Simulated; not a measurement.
## Levels of theory on HfCo (CsCl-type start)

The compound was started in one structure type and brought to zero pressure at each level (plane-wave PAW code unnamed, Gaussian smearing of 0.05 eV, scalar-relativistic unless SOC, spin–orbit coupling, is named).

Whether the compound forms in this structure isn't claimed.

The cell at PBE (neighbours within 15 % of each site's shortest distance, so a longer bond may be listed from one end only): Symmetry: Pm-3m, No. 221, cubic system. Conventional cell: a = 3.165 Å, b = 3.165 Å, c = 3.165 Å, α = 90.00°, β = 90.00°, γ = 90.00°. Around Hf (site symmetry m-3m) lie 8 Co at 2.74 Å. Around Co (site symmetry m-3m) lie 8 Hf at 2.74 Å.

```tsv
level	cutoff (eV)	k-mesh	final group	a (Å)	V (Å³/atom)	gap (eV)	B0 (GPa)	E_f (eV/atom)	largest moment (μB)	moments
PBE	420	10×10×10	Pm-3m	3.165	15.85	metal	–	-0.38	0.96	parallel, with small opposed ones on other atoms
```

Q: Estimate the row for r²SCAN (500 eV, 10×10×10 mesh).

A: final group Pm-3m, a (Å) 3.171, V (Å³/atom) 15.95, gap (eV) metal, B0 (GPa) 149, E_f (eV/atom) -0.42, largest moment (μB) 1.44, moments parallel, with small opposed ones on other atoms.

Volumes against PBE: r²SCAN +0.6 %.

The magnetic order is the one that the runs kept or chose among a few; it needn't be the lowest. Spin–orbit coupling is left out, which matters for the heaviest elements here. All functionals run on datasets generated with PBE. E_f is the formation energy from the elements run alike, at 0 K, without zero-point energy; it is good to about 0.01 eV/atom as a calculation.

All runs used the PAW datasets of the set soft_2.

Cost: 14 of the runs behind this (inputs of 2 atoms) took 6.5 to 22 s of wall time each (median 9.3 s), on 2 threads of Arm Neoverse V1 or Arm Neoverse V2. For example: PBE single point (7 runs), 6.5 to 7.3 s each; r2SCAN single point (5 runs), 11 to 12 s each. Launch command: `dft run input.yaml --threads 2 --pin off --max-ram 2662MiB --backend cpu --events-out ev --progress --plain --runs-dir out`. This isn't a like-for-like benchmark. The hosts were shared with other jobs. The program was a development build.
